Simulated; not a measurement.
## A decomposition energy, worked out: MgZnO2

The calculation used DFT PBE, scalar-relativistic, plane waves, PAW. Settings: cutoff 420 eV, Γ-centred meshes spaced at most about 0.3 Å⁻¹ (2π included), Gaussian smearing. No spin polarisation.

Energies over the elements count from the elements' standard structures at the same level (O₂ as a molecule), with no fitted energy shifts.

All energies are static (0 K, no zero-point motion).

A trial structure of MgZnO2 (reached from: Mg and Zn ordered on zinc blende sites; relaxed: space group P-4m2 (No. 115), a = 3.281 Å, c = 4.550 Å) has a formation energy of -2.013 eV/atom. At its composition the lowest mixture among the elements and 18 reference phases computed alike (known compounds that weren't computed, and may change it: Mg21Zn25, Mg4Zn7) consists of these:

```
       phase             source  ΔE_f (eV/atom)
 MgO (Fm-3m)  Materials Project          -2.685
ZnO (P6_3mc)  Materials Project          -1.424
```

Question: Write the balanced decomposition and find its energy per atom, per formula unit and per mole of formula units.

Answer: Balancing Mg, Zn and O gives MgZnO2 → MgO + ZnO. The left side holds 4 atoms, and the products take 2/4 (MgO) and 2/4 (ZnO) of them. The mixture therefore lies at 2/4 × (-2.685) + 2/4 × (-1.424) = -2.055 eV/atom. The reaction energy is -2.055 − (-2.013) = -0.042 eV/atom. Times 4 atoms that is -0.168 eV per MgZnO2, and times 96.485 it is -16 kJ per mole of MgZnO2. Decomposition is downhill, so the trial structure is unstable against this mixture.
